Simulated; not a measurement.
input.yaml

```yaml
crystal:
  lattice:
    - [0.0, 2.240189339, 2.240189339]
    - [2.240189339, 0.0, 2.240189339]
    - [2.240189339, 2.240189339, 0.0]
  atoms:
    - { symbol: Sc, position: [0.0, 0.0, 0.0] }
hamiltonian:
  xc: lda
  pseudopotentials:
    kind: paw_fr
    paw:
      Sc: "pseudopotentials/Sc.paw"
basis:
  ecutwfc: 420
  fft_grid_basis: typed
kpoints:
  mp_grid: { grid: [12, 12, 12], shift: [0, 0, 0] }
magnetization:
  noncollinear: true
  spin_orbit: true
scf:
  occupations: { method: fermi_dirac, width: 0.1 }
```

Output

```
Warning: the record states the generating functional pbe (its physics header spells it `PBE`), which answers neither for hamiltonian.xc's functional nor for the lda family's — results may be inconsistent (PPs are generated against a specific XC)
Engine: dft, aarch64-unknown-linux-gnu
Pseudopotentials: kind: paw_fr
Pseudopotential: Sc, paw_fr, valence charge 11, recommended cutoff 420 eV (normal) 
Functional definition: SPW92
  exchange = slater_x
  correlation = pw_c
non-collinear run that drives no moment, with spin-orbit: no starting moment large enough to seed its density (crystal.atoms[].spin), no starting occupations that ask for one, no magnetisation constraint and no magnetic field, so the semilocal B_xc is pinned to zero
Crystal: 1 atoms, lattice volume = 22.485 Å³
Basis set: ecut = 420 eV, 459 PW (Γ)
Bands: 20, of which v1, the nominal top of the filled ones, is band 11 counted from 1 (10 counted from 0)
Symmetry: 48 space group operations + 48 with time reversal
Magnetic group: BNS 225.117 (UNI 1619), of the structure as read, at distance tolerance 2.8e-5 Å
k-points: 72 of 1728
Projection manifold: j_resolved (fully-relativistic pseudo-atomic orbitals)
Non-local potential: Sc, projectors of the file, l = 0: 3, l = 1: 4, l = 2: 6, l = 3: 2
PAW form: soft (Blöchl's): semilocal exchange-correlation on the pseudo side does not see the compensation charge
PAW frozen core: Sc, regenerated for the run's functional, and the local potential with it (the file was generated under x = pbe(κ = 0.804, μ = 0.2195149727645171), c = pbe(β = 0.06672455060314922))
PAW one-centre angular grid: Sc, 590 points (default); XC on 64 Gauss nodes
Initial density: superposition of atomic densities (chi_scale 0.1, normalization cell)
Initial wavefunctions: pseudopotential atomic-orbital guess
Functional: x = slater, c = lda
SCF iter   1: F=—  HF=-2089.093691 eV  |F-HF|=—  |Δ(HF+E_count)|=         —  Δρ=1.97e-2  dr2=1.15e-1  dr2_m=0.00e0 (ungated)  ethr=3.10e-3  |M|=0.00e0 ∫|m|=0.00e0 μB  |m|>n=0.0e0 m-floor=0.0e0 τ_xc=0.0e0  β_m=0.30  ⟨swp⟩=7.9  Hψ=4172  notcnv=0
SCF iter   2: F=—  HF=-2089.054597 eV  |F-HF|=—  |Δ(HF+E_count)|=   3.91e-2  Δρ=8.05e-3  dr2=1.98e-2  dr2_m=0.00e0 (ungated)  ethr=1.05e-3  |M|=0.00e0 ∫|m|=0.00e0 μB  |m|>n=0.0e0 m-floor=0.0e0 τ_xc=0.0e0  β_m=0.40  ⟨swp⟩=2.0  Hψ=1260  notcnv=0  defer=58
SCF iter   3: F=—  HF=-2089.049354 eV  |F-HF|=—  |Δ(HF+E_count)|=   5.24e-3  Δρ=2.84e-3  dr2=8.37e-4  dr2_m=0.00e0 (ungated)  ethr=1.80e-4  |M|=0.00e0 ∫|m|=0.00e0 μB  |m|>n=0.0e0 m-floor=0.0e0 τ_xc=0.0e0  β_m=0.70  ⟨swp⟩=3.0  Hψ=1358  notcnv=0  defer=58
SCF iter   4: F=—  HF=-2089.049617 eV  |F-HF|=—  |Δ(HF+E_count)|=   2.63e-4  Δρ=1.05e-3  dr2=2.46e-4  dr2_m=0.00e0 (ungated)  ethr=7.61e-6  |M|=0.00e0 ∫|m|=0.00e0 μB  |m|>n=0.0e0 m-floor=0.0e0 τ_xc=0.0e0  β_m=0.79  ⟨swp⟩=2.0  Hψ=1382  notcnv=0  defer=58
SCF iter   5: F=—  HF=-2089.049513 eV  |F-HF|=—  |Δ(HF+E_count)|=   1.04e-4  Δρ=7.64e-5  dr2=1.28e-6  dr2_m=0.00e0 (ungated)  ethr=2.24e-6  |M|=0.00e0 ∫|m|=0.00e0 μB  |m|>n=0.0e0 m-floor=0.0e0 τ_xc=0.0e0  β_m=0.87  ⟨swp⟩=2.4  Hψ=1098  notcnv=0  defer=58
SCF iter   6: F=—  HF=-2089.049512 eV  |F-HF|=—  |Δ(HF+E_count)|=   1.40e-6  Δρ=9.43e-6  dr2=1.98e-8  dr2_m=0.00e0 (ungated)  ethr=9.09e-10  |M|=0.00e0 ∫|m|=0.00e0 μB  |m|>n=0.0e0 m-floor=0.0e0 τ_xc=0.0e0  β_m=0.90  ⟨swp⟩=2.1  Hψ=1426  notcnv=0
SCF iter   7: F=-2089.049512 eV  HF=-2089.049512 eV  |F-HF|=1.36e-11  |Δ(HF+E_count)|=   6.07e-9  Δρ=4.04e-7  dr2=1.96e-11  dr2_m=0.00e0 (ungated)  ethr=1.80e-10  |M|=0.00e0 ∫|m|=0.00e0 μB  |m|>n=0.0e0 m-floor=0.0e0 τ_xc=0.0e0  ⟨swp⟩=1.0  Hψ=2098  notcnv=0
SCF 1 converged in 7 iterations: F = -2089.049512 eV  dr2 = 1.96e-11
SCF converged after 7 iterations
Magnetization: |M| = 0.0000 μB,  M = (+0.0000, +0.0000, +0.0000) μB
Absolute magnetization: 0.0000 μB (∫|m|)
  site 0: m = (+0.0000, +0.0000, +0.0000) μB, |m| = 0.0000 μB  (R = 1.31 Å)
Free energy (F): -2089.049512 eV
Harris-Foulkes:  -2089.049512 eV  (|F-HF|=1.36e-11)
Internal energy: -2088.993674 eV  (E = F + TS)
E sigma→0 (E₀):  -2089.021593 eV
Entropy (-TS):   -0.055838 eV (-55.838 meV/atom)
Fermi energy:    10.132704 eV
--- Per-component energies (eV) ---
  E_band       = -155.207092
  E_kinetic    = 261.631500
  E_local      = -808.864915  (includes V_loc(G=0)·N_el)
  E_nonlocal   = 87.661222
  E_hartree    = 275.338533
  E_xc         = -103.210260
  E_vxc        = -128.672232  (∫ρ·V_xc dr)
  E_paw        = -910.360922  (= ΣΔE_a)
  E_vpaw       = -117.639864  (= ΣTr[D̂ρ^β])
  E_aug_tail   = 0.000009  (compensation charges beyond the density's cutoff)
  E_ewald      = -891.494623
  E_core_change = 0.305783  (= ΣΔE_core)
  E_smearing   = -0.055838  (= −TS)
  E_closure    = 0.000000  (closes the sum)
  Σ components = -2089.049512   (vs F -2089.049512, Δ=0.00e0)
```

The run behind this needed 2.7 s on 2 threads (processor not recorded). The program was a development build.
